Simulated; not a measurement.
# Energy ranking of Tm2I3 structures

Level of theory: DFT PBE, scalar-relativistic, plane waves, PAW, and for the lanthanide a 4f-in-core norm-conserving potential. All cells share a 690 eV cutoff and Γ-centred k meshes spaced at most about 0.3 Å⁻¹ (about 0.25 or finer for metals, 2π included). No spin polarisation.

Formation energies are uncorrected and refer to the elements' standard structures at the same level.

All energies are static (0 K, no zero-point motion). Larger cells and other orderings weren't all tried, so the list isn't exhaustive. Weakly bound directions are ill-defined at this level, which has no dispersion term (P4/mmm), and this can change margins and order among such cells. These runs have no spin–orbit coupling, which can matter for I. In P6/mmm, Pm-3m, P4/mmm an odd number of valence electrons (the lanthanide is held trivalent, its 4f shell in the core) allows no gap without spin; another valence of the lanthanide, a larger cell or a magnetic state could open one. The reference form of I is held partly by dispersion forces, which this level lacks.

Invented guesses were relaxed alike, and ends that match in structure were merged. ΔE counts from the first row. Coordination counts I atoms around Tm (those within 1.25 times the shortest such distance or 1.15 times the sum of covalent radii, 1.27 where that leaves under three; the shortest distance is added where it exceeds 1.18 times the sum of covalent radii; a slash parts the counts of unlike sites). The ends were matched against large subsets of the Crystallography Open Database and the Materials Project, so a missing match doesn't prove that a structure is unreported.

```json
{"#": "1", "reached from": "random cell", "type and space group": "P6/mmm (No. 191)", "atoms": "5", "Å³/atom": "69.2", "coordination": "Tm 3", "ΔE (meV/atom)": "0", "gap on mesh (eV)": "0.00", "in databases": "no match"}
{"#": "2", "reached from": "Tl2F3 type (Pm-3m)", "type and space group": "Pm-3m (No. 221)", "atoms": "5", "Å³/atom": "41.4", "coordination": "Tm 6/12 from 4.2 Å", "ΔE (meV/atom)": "83", "gap on mesh (eV)": "0.00", "in databases": "no match"}
{"#": "3", "reached from": "random cell", "type and space group": "P4/mmm (No. 123)", "atoms": "5", "Å³/atom": "57.2", "coordination": "Tm 2/8 from 4.2 Å", "ΔE (meV/atom)": "467", "gap on mesh (eV)": "0.00", "in databases": "no match"}
```

The lowest: Space group P6/mmm (No. 191), hexagonal, a = 10.190 Å, c = 3.850 Å. Around Tm lie 3 I at 2.94 Å; I has 2 Tm at 2.94 Å. Its energy over the elements is −0.47 eV/atom. Whether it is stable depends on the other phases of the system, which aren't compared here. An observed structure of this formula, if there is one, may be missing.

```cif
data_structure
_symmetry_space_group_name_H-M 'P6/mmm'
_symmetry_Int_Tables_number 191
_cell_length_a 10.1900
_cell_length_b 10.1900
_cell_length_c 3.8502
_cell_angle_alpha 90.000
_cell_angle_beta 90.000
_cell_angle_gamma 120.000
_cell_volume 346.23
loop_
_atom_site_label
_atom_site_type_symbol
_atom_site_symmetry_multiplicity
_atom_site_Wyckoff_symbol
_atom_site_fract_x
_atom_site_fract_y
_atom_site_fract_z
_atom_site_occupancy
Tm1 Tm 2 c 0.33333 0.66667 0.00000 1
I1 I 3 f 0.50000 0.00000 0.00000 1
```

The second: Space group Pm-3m (No. 221), cubic, a = 5.915 Å. Around Tm on its first site lie 12 I at 4.18 Å; Tm on its second site is surrounded by 6 I at 2.96 Å; around I lie 2 Tm at 2.96 Å, 4 Tm at 4.18 Å and 8 I at 4.18 Å. Counting I atoms around Tm, the first has Tm 3 and the second has Tm 6/12 from 4.2 Å. Cells relaxed within their symmetry can be saddle points.

```
Tm I
1.0
     5.91454    0.00000    0.00000
     0.00000    5.91454    0.00000
     0.00000    0.00000    5.91454
Tm I
2 3
Cartesian
  2.9573 2.9573 2.9573
  0.0000 0.0000 0.0000
  2.9573 0.0000 0.0000
  0.0000 2.9573 0.0000
  0.0000 0.0000 2.9573
```

Some structure types and database cells were kept out of the candidates from the start, so a known form may be missing.

The lanthanide is trivalent by construction, without f bands, f moments or other valences. The reference runs of the other elements, and any phases without the lanthanide, used 420 eV, which shifts energies against them by under 10 meV/atom. The lanthanide's reference is the lowest of its hcp, dhcp and fcc cells.
